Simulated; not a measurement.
Is this Ga₅BSb₆ stable against decomposition?

Level of theory: DFT PBE, scalar-relativistic, plane waves, PAW. All cells share a 420 eV cutoff and Γ-centred k meshes spaced at most about 0.3 Å⁻¹ (about 0.25 or finer for metals, 2π included). No spin polarisation.

Energies over the elements count from the elements' standard structures at the same level, with no fitted energy shifts.

All energies are static (0 K, no zero-point motion). Spin–orbit coupling, which can matter for Sb, is left out.

The competitors are the elements and 3 reference phases of this chemical system (from databases or known types: Ga3Sb, GaSb, GaSb3), relaxed at the same level; other known phases may be missing.

The candidate was reached from: Ga and B ordered on zinc blende sites.

```xyz
12
Lattice="4.2653 0.0000 0.0000 0.0000 4.2653 0.0000 0.0000 0.0000 18.3490" Properties=species:S:1:pos:R:3 pbc="T T T"
Ga    0.0000    0.0000   15.5356
Ga    0.0000    0.0000    2.8134
Ga    2.1327    2.1327    5.9909
Ga    0.0000    0.0000    9.1745
Ga    2.1327    2.1327   12.3581
B     2.1327    2.1327    0.0000
Sb    2.1327    0.0000    1.2164
Sb    0.0000    2.1327    4.3984
Sb    2.1327    0.0000    7.5824
Sb    0.0000    2.1327   10.7666
Sb    2.1327    0.0000   13.9506
Sb    0.0000    2.1327   17.1326
```

Q: Into what would it decompose?

A: Its formation energy is 0.003 eV/atom. The lowest competing mixture at this composition is this:

| phase | space group | source | share of atoms | ΔE_f (eV/atom) |
| --- | --- | --- | --- | --- |
| B | - | element | 0.0833 | 0.000 |
| Sb | - | element | 0.0833 | -0.0015 |
| GaSb | F-43m (No. 216) | COD | 0.8333 | -0.166 |

The lowest database cell of Sb (-0.0015) lies slightly below the reference, hence the non-zero entry.

The mixture lies at -0.138 eV/atom, and the candidate lies 141 meV/atom above it (142 meV/atom from unrounded values). The candidate matches no cell in the subsets of the Crystallography Open Database and the Materials Project at hand. It is metastable at best. Whether it is a true minimum wasn't tested by phonons.
